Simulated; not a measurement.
Cu Kα1 powder pattern (kinematic, no thermal factors).
```tsv
2θ (°)	relative intensity
14.79	1
23.39	1
24.26	1
24.77	100
24.77	33
28.68	23
41.00	43
41.01	43
48.49	16
48.49	32
48.50	16
50.79	5
50.81	2
59.38	14
65.32	13
65.33	6
65.34	6
67.24	4
67.25	4
74.68	7
74.68	14
74.70	7
80.08	7
80.09	7
80.10	4
80.11	1
88.91	5
88.94	5
```

The pattern is computed from a structure relaxed with DFT PBE, scalar-relativistic, plane waves, PAW. No spin polarisation. Its elements are Al, Ga, Sb.

Task: Give the structure.

Result: Al$_{3}$Ga$_{2}$Sb$_{5}$.
Space group R3m:H (No. 160). a = 4.399 Å, b = 4.399 Å, c = 53.865 Å, α = 90.00°, β = 90.00°, γ = 120.00°
| atom | site | symmetry | x | y | z |
| --- | --- | --- | --- | --- | --- |
| Al | 3a | 3m | 0.0000 | 0.0000 | 0.0501 |
| Al | 3a | 3m | 0.6667 | 0.3333 | 0.1833 |
| Al | 3a | 3m | 0.0000 | 0.0000 | 0.2501 |
| Ga | 3a | 3m | 0.3333 | 0.6667 | 0.1166 |
| Ga | 3a | 3m | 0.3333 | 0.6667 | 0.3167 |
| Sb | 3a | 3m | 0.6667 | 0.3333 | 0.3333 |
| Sb | 3a | 3m | 0.3333 | 0.6667 | 0.0666 |
| Sb | 3a | 3m | 0.6667 | 0.3333 | 0.1333 |
| Sb | 3a | 3m | 0.0000 | 0.0000 | 0.2000 |
| Sb | 3a | 3m | 0.3333 | 0.6667 | 0.2667 |

A pattern alone doesn't exclude other cells with like lines; this is the one computed.

The cell was found from a structure generator's guess, not taken from experiment.

Wall time of the runs with 10 atoms in the input, where recorded: PBE single point, 11 min; PBE cell relaxation, 13 min. They ran on 4 threads of Intel Xeon at 2.5 GHz (Skylake/Cascade Lake). Launch command: `dft run input.yaml --threads 4 --pin off --max-ram 8192MiB --backend cpu --events-out ev --progress --plain --runs-dir out`. Each time covers all that its run computed. The hosts were shared with other jobs. The program was a development build.
